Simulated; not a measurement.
What DFT gives for CsBiSe2

```
CELL_PARAMETERS angstrom
2.12931 3.68808 0.00000
-2.12931 3.68808 0.00000
0.00000 -2.45872 7.94967
ATOMIC_POSITIONS crystal
Se 0.23272 0.23272 0.69816
Se 0.76728 0.76728 0.30184
Bi 0.50000 0.50000 0.50000
Cs 0.00000 0.00000 0.00000
```

Single point with PBE, no spin polarisation. Cutoff 420 eV, PAW datasets, 7×7×7 Γ-centred k mesh, fermi-dirac filling (width 0.1 eV).

Which element gives electrons and which takes them?

Bader charges in e: Cs +0.72, Bi +1.11, Se -0.92. In the mean Bi gives up most and Se takes most.

What is the character of the valence top and the conduction bottom?

Within 0.7 eV of the edges, the states project mainly on Se p (85 %) below the gap and on Bi p (65 %), Se p (14 %) and Se s (12 %) above it.

Which atom feels the largest force, and which way?

The largest is on Se1 (and as large on other atoms): 0.22 eV/Å, components (0.00, 0.00, 0.22). It makes 123° with the line to a nearest neighbour, Bi3 at 2.92 Å.

Metal or insulator? Give the gap.

The gap is 0.99 eV, indirect (the least direct gap found is 1.36 eV).

Is it stable against the elements?

-0.73 eV an atom against the elements' usual phases (free molecules for gases, crystals otherwise, with no correction for O₂ or N₂), so it is bound against them; other compounds may still compete. Relaxing would lower it.

What does the stress say?

The pressure is 5.1 GPa (compression positive), so with the atoms held at these fractions the cell would first expand. The principal stresses 4.6, 4.6, 6.0 GPa differ, so its shape would change too.

Describe some of the short contacts.

Se–Bi at 2.92 Å: least valence density 0.29 e/Å³ and ELF 0.40 there. Se–Cs at 3.44 Å: least valence density 0.11 e/Å³ and ELF 0.10 there, a closed-shell (ionic or weak) contact. Both are smooth PAW fields, read partly inside the augmentation spheres.

Origin: a known structure type with other elements, at an estimated volume, so it need not be a known compound. Caveats: no spin-orbit coupling, which can shift this gap by tenths of an eV.

It took 26 s on 1 thread of Intel(R) Xeon(R) 6975P-C (Granite Rapids) (shared host), peak memory 0.75 GiB, starting from a saved density. The time holds forces, stress, Bader, DOS, bands, ELF.
